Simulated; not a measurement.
A relaxation computed with an electronic-structure code, from input to last step.

```yaml
crystal:
  lattice:
    - [2.71072934, -4.69512092, 0.0]
    - [2.71072934, 4.69512092, 0.0]
    - [0.0, 0.0, 8.67433388]
  atoms:
    - { symbol: Cu, position: [0.3252622449, 0.6578769442, 0.1224162774] }
    - { symbol: Cu, position: [0.3422730438, 0.6729488482, 0.6281983443] }
    - { symbol: Cu, position: [0.8318238402, 0.6652889578, 0.6249645506] }
    - { symbol: Cu, position: [0.1677728547, 0.3357680925, 0.3744084788] }
    - { symbol: Cu, position: [0.6717238342, 0.8325085053, 0.3737832381] }
    - { symbol: Cu, position: [0.6633696125, 0.8333499334, 0.8756282411] }
    - { symbol: Cu, position: [0.1653786246, 0.8351480803, 0.3753354433] }
    - { symbol: Cu, position: [0.1662844234, 0.833375929, 0.8761857698] }
    - { symbol: Pt, position: [0.3307669601, 0.1648303234, 0.1313353398] }
    - { symbol: Pt, position: [0.3312730094, 0.1646981143, 0.6257764413] }
    - { symbol: Pt, position: [0.8340824058, 0.167990314, 0.1238109161] }
    - { symbol: Pt, position: [0.8367086994, 0.1601122874, 0.6268004826] }
    - { symbol: Pt, position: [0.833968351, 0.6616785223, 0.1260408011] }
    - { symbol: Pt, position: [0.6631642508, 0.3337404591, 0.3738883506] }
    - { symbol: Pt, position: [0.6690039284, 0.3357044213, 0.8759173143] }
    - { symbol: Pt, position: [0.1714185692, 0.341068779, 0.8750592723] }
  symmetry: { detect: false }
basis:
  ecutwfc: 420
kpoints:
  mp_grid: { grid: [3, 3, 2], shift: [0.0, 0.0, 0.5] }
hamiltonian:
  xc: pbe
scf:
  occupations: { method: gaussian, width: 0.1 }
  lower_state_search: "off"
output:
  forces: true
  stress: true
  eigenvalues: true
relax:
  adjacent_minimum: "off"
  f_tol: 0.04
  max_steps: 50
  cell: { stress_tol: 0.3 }
```

```bash
dft run input.yaml --threads 4 --pin off --max-ram 9216MiB --backend cpu --events-out ev --progress --plain --runs-dir out
```

Theory: DFT PBE, scalar-relativistic, plane waves, PAW.

Of 7 frames 7 are shown, positions in Å and forces in eV/Å; the SCF threshold varies from step to step. Steps run on the plane waves of an earlier cell, with a Pulay correction in the pressure. The basis is chosen afresh for the last frame, the zero of the energies, and can be on the way; energy and pressure step there, also at an unchanged geometry.

```xyz
16
Lattice="2.7107 -4.6951 0.0000 2.7107 4.6951 0.0000 0.0000 0.0000 8.6743" Properties=species:S:1:pos:R:3:forces:R:3 pbc="T T T" step=1 free_energy_over_end_meV_per_atom=32.39 pressure_GPa=5.53
Cu    2.6650    1.5617    1.0619    0.5220    0.0680    0.3570
Cu    2.7520    1.5526    5.4492   -0.1220    0.1020   -0.3240
Cu    4.0583   -0.7819    5.4212    0.1450   -0.0660   -0.1270
Cu    1.3650    0.7888    3.2477    0.0490    0.2050    0.3350
Cu    4.0776    0.7549    3.2423   -0.0860    0.1620    0.1900
Cu    4.0572    0.7981    7.5955   -0.0350   -0.1100   -0.0480
Cu    2.7122    3.1446    3.2558   -0.1420   -0.2140    0.3040
Cu    2.7098    3.1321    7.6003    0.0250    0.0140   -0.1540
Pt    1.3434   -0.7791    1.1392   -0.4830    0.0010   -0.3850
Pt    1.3444   -0.7821    5.4282   -0.1810   -0.1540   -0.4400
Pt    2.7163   -3.1274    1.0740   -0.5970   -0.6780    0.8080
Pt    2.7021   -3.1767    5.4371   -0.0410    0.1880   -0.7340
Pt    4.0543   -0.8089    1.0933    0.7380    0.7950    0.1270
Pt    2.7023   -1.5467    3.2432    0.1920   -0.3850    1.2270
Pt    2.7235   -1.5649    7.5980    0.0080    0.2690   -0.8960
Pt    1.3892    0.7965    7.5906    0.0070   -0.1960   -0.2420
16
Lattice="2.7395 -4.7409 -0.0004 2.6391 4.6830 0.0064 0.0095 0.0063 9.0154" Properties=species:S:1:pos:R:3:forces:R:3 pbc="T T T" step=2 free_energy_over_end_meV_per_atom=8.79 pressure_GPa=-2.20
Cu    2.6602    1.5499    1.1264    0.0160   -0.0140    0.0990
Cu    2.7044    1.5340    5.6470   -0.1550   -0.0090   -0.1070
Cu    4.0558   -0.8182    5.6250   -0.0050   -0.0480   -0.0040
Cu    1.3532    0.7723    3.3963    0.0180    0.0100    0.0550
Cu    4.0232    0.7161    3.4140   -0.0820    0.0330   -0.0220
Cu    4.0250    0.7678    7.8730    0.0960   -0.0250    0.0680
Cu    2.6454    3.1117    3.4133   -0.0300   -0.0810   -0.0210
Cu    2.6642    3.1150    7.8815    0.0310    0.0360    0.0340
Pt    1.3379   -0.7996    1.1885    0.6490   -0.0820   -0.0860
Pt    1.3254   -0.8005    5.5967    0.0360    0.1500    0.2140
Pt    2.6998   -3.1948    1.1886    0.4040    0.7840   -0.1300
Pt    2.7192   -3.1984    5.5861    0.2200   -0.0530    0.3830
Pt    4.0834   -0.8017    1.1640   -0.8890   -0.6130   -0.0330
Pt    2.7107   -1.6082    3.4648   -0.0110    0.0450   -0.9020
Pt    2.7334   -1.5786    7.8241    0.0290   -0.1000    0.4470
Pt    1.3658    0.7811    7.8680   -0.3260   -0.0330    0.0030
16
Lattice="2.7298 -4.7261 0.0003 2.6306 4.6688 0.0059 0.0099 0.0052 8.9883" Properties=species:S:1:pos:R:3:forces:R:3 pbc="T T T" step=3 free_energy_over_end_meV_per_atom=2.44 pressure_GPa=-0.54
Cu    2.6626    1.5469    1.1310    0.0650   -0.0030    0.0770
Cu    2.6909    1.5295    5.6276   -0.0920    0.0130   -0.1080
Cu    4.0393   -0.8184    5.6069    0.0110   -0.0350   -0.0260
Cu    1.3463    0.7706    3.3891    0.0040    0.0050    0.0570
Cu    4.0097    0.7164    3.3992   -0.0540    0.0420    0.0030
Cu    4.0075    0.7588    7.8571    0.0490   -0.0170    0.0500
Cu    2.6362    3.1018    3.3984   -0.0200   -0.0650    0.0070
Cu    2.6525    3.0999    7.8614    0.0230    0.0140    0.0160
Pt    1.3493   -0.7916    1.1743    0.1950    0.0010   -0.0360
Pt    1.3290   -0.7959    5.5888    0.0620    0.0500    0.0500
Pt    2.7121   -3.1653    1.1770    0.1300    0.1990   -0.0870
Pt    2.7170   -3.1857    5.5861    0.1170    0.0550    0.0860
Pt    4.0511   -0.8135    1.1561   -0.1980   -0.1140   -0.0260
Pt    2.6964   -1.6011    3.4193   -0.0670   -0.0310   -0.2470
Pt    2.7199   -1.5797    7.8223   -0.0140   -0.0540    0.1590
Pt    1.3448    0.7727    7.8474   -0.2120   -0.0600    0.0280
16
Lattice="2.7320 -4.7321 0.0007 2.5900 4.6501 0.0352 0.0574 0.0318 9.0466" Properties=species:S:1:pos:R:3:forces:R:3 pbc="T T T" step=4 free_energy_over_end_meV_per_atom=2.04 pressure_GPa=0.31
Cu    2.7486    1.5731    1.2168   -0.0090    0.0340   -0.1090
Cu    2.6956    1.5644    5.6336    0.0930    0.0120    0.1170
Cu    4.0886   -0.7963    5.6392   -0.0330    0.0020    0.0700
Cu    1.3092    0.7557    3.4415   -0.0160   -0.0110   -0.0480
Cu    3.9620    0.7100    3.4421    0.0670   -0.0140    0.0210
Cu    3.9030    0.7253    7.9355   -0.0300    0.0480   -0.0530
Cu    2.5910    3.0772    3.4434    0.0440    0.0600    0.0050
Cu    2.5901    3.0018    7.9292    0.0120   -0.0210   -0.0200
Pt    1.4535   -0.7370    1.1925   -0.0840    0.0140   -0.0030
Pt    1.4143   -0.7508    5.6350   -0.0620   -0.1050   -0.0830
Pt    2.8307   -3.1096    1.1920   -0.0570   -0.1020    0.0320
Pt    2.7883   -3.1319    5.6368   -0.1510   -0.0250   -0.1070
Pt    4.1167   -0.7822    1.1668    0.0330    0.0170    0.0300
Pt    2.6612   -1.6170    3.4166    0.0670    0.0260    0.2310
Pt    2.6797   -1.6139    7.9145   -0.1480   -0.0560   -0.1470
Pt    1.2043    0.6918    7.9104    0.2740    0.1190    0.0630
16
Lattice="2.7305 -4.7301 -0.0002 2.6039 4.6570 0.0166 0.0262 0.0155 9.0192" Properties=species:S:1:pos:R:3:forces:R:3 pbc="T T T" step=5 free_energy_over_end_meV_per_atom=0.21 pressure_GPa=0.05
Cu    2.7084    1.5611    1.1577   -0.0040   -0.0020    0.0010
Cu    2.6760    1.5435    5.6338    0.0030    0.0000   -0.0020
Cu    4.0473   -0.8182    5.6256    0.0020    0.0010    0.0160
Cu    1.3206    0.7604    3.4148   -0.0040   -0.0020    0.0050
Cu    3.9761    0.7119    3.4189    0.0040    0.0040   -0.0050
Cu    3.9522    0.7312    7.8955    0.0140   -0.0020   -0.0010
Cu    2.6061    3.0843    3.4190    0.0060    0.0020   -0.0040
Cu    2.6111    3.0533    7.8949    0.0060    0.0160    0.0010
Pt    1.4038   -0.7625    1.1806    0.0180    0.0180    0.0120
Pt    1.3618   -0.7778    5.6113    0.0070    0.0140   -0.0170
Pt    2.7747   -3.1367    1.1803    0.0210    0.0050    0.0150
Pt    2.7395   -3.1647    5.6114    0.0170    0.0010   -0.0180
Pt    4.0770   -0.8019    1.1599   -0.0010    0.0010    0.0040
Pt    2.6722   -1.6122    3.4163   -0.0490   -0.0310    0.0000
Pt    2.6824   -1.6064    7.8698   -0.0230   -0.0160   -0.0160
Pt    1.2779    0.7356    7.8808   -0.0160   -0.0090    0.0100
16
Lattice="2.7304 -4.7294 0.0000 2.6037 4.6562 0.0169 0.0270 0.0156 9.0247" Properties=species:S:1:pos:R:3:forces:R:3 pbc="T T T" step=6 free_energy_over_end_meV_per_atom=0.14 pressure_GPa=0.01
Cu    2.7149    1.5650    1.1588    0.0000    0.0000   -0.0020
Cu    2.6812    1.5456    5.6377   -0.0010   -0.0010    0.0020
Cu    4.0501   -0.8170    5.6315   -0.0010   -0.0010    0.0060
Cu    1.3183    0.7588    3.4175   -0.0010   -0.0010    0.0010
Cu    3.9733    0.7076    3.4211    0.0020    0.0000   -0.0020
Cu    3.9492    0.7263    7.9000    0.0030   -0.0030    0.0000
Cu    2.6015    3.0836    3.4211    0.0020    0.0020   -0.0020
Cu    2.6057    3.0532    7.8998   -0.0010    0.0050    0.0010
Pt    1.4106   -0.7567    1.1823    0.0090   -0.0040    0.0040
Pt    1.3662   -0.7740    5.6132    0.0040    0.0000   -0.0070
Pt    2.7825   -3.1331    1.1823    0.0020    0.0090    0.0040
Pt    2.7453   -3.1628    5.6132    0.0020    0.0040   -0.0070
Pt    4.0816   -0.7989    1.1618    0.0050    0.0030   -0.0020
Pt    2.6631   -1.6177    3.4179   -0.0200   -0.0120    0.0010
Pt    2.6738   -1.6116    7.8741   -0.0110   -0.0060    0.0020
Pt    1.2734    0.7327    7.8862    0.0060    0.0040    0.0020
16
Lattice="2.7304 -4.7294 0.0000 2.6037 4.6562 0.0169 0.0270 0.0156 9.0247" Properties=species:S:1:pos:R:3:forces:R:3 pbc="T T T" step=7 free_energy_over_end_meV_per_atom=0.00 pressure_GPa=0.00
Cu    2.7149    1.5650    1.1588    0.0000    0.0000   -0.0020
Cu    2.6812    1.5456    5.6377   -0.0010   -0.0010    0.0020
Cu    4.0501   -0.8170    5.6315   -0.0010   -0.0010    0.0060
Cu    1.3183    0.7588    3.4175   -0.0010   -0.0010    0.0010
Cu    3.9733    0.7076    3.4211    0.0020    0.0000   -0.0020
Cu    3.9492    0.7263    7.9000    0.0030   -0.0030    0.0000
Cu    2.6015    3.0836    3.4211    0.0010    0.0020   -0.0020
Cu    2.6057    3.0532    7.8998   -0.0010    0.0050    0.0010
Pt    1.4106   -0.7567    1.1823    0.0090   -0.0040    0.0040
Pt    1.3662   -0.7740    5.6132    0.0040    0.0000   -0.0070
Pt    2.7825   -3.1331    1.1823    0.0020    0.0100    0.0040
Pt    2.7453   -3.1628    5.6132    0.0020    0.0040   -0.0070
Pt    4.0816   -0.7989    1.1618    0.0050    0.0030   -0.0020
Pt    2.6631   -1.6177    3.4179   -0.0200   -0.0120    0.0010
Pt    2.6738   -1.6116    7.8741   -0.0110   -0.0070    0.0020
Pt    1.2734    0.7327    7.8862    0.0060    0.0040    0.0020
```

The run took 2.5 min on 4 threads of Intel(R) Xeon(R) Processor @ 2.50GHz (Skylake/Cascade Lake) (shared host), peak memory 1.2 GiB.

The k mesh is coarse. Spin–orbit coupling is left out, which can shift energies with elements as heavy as these.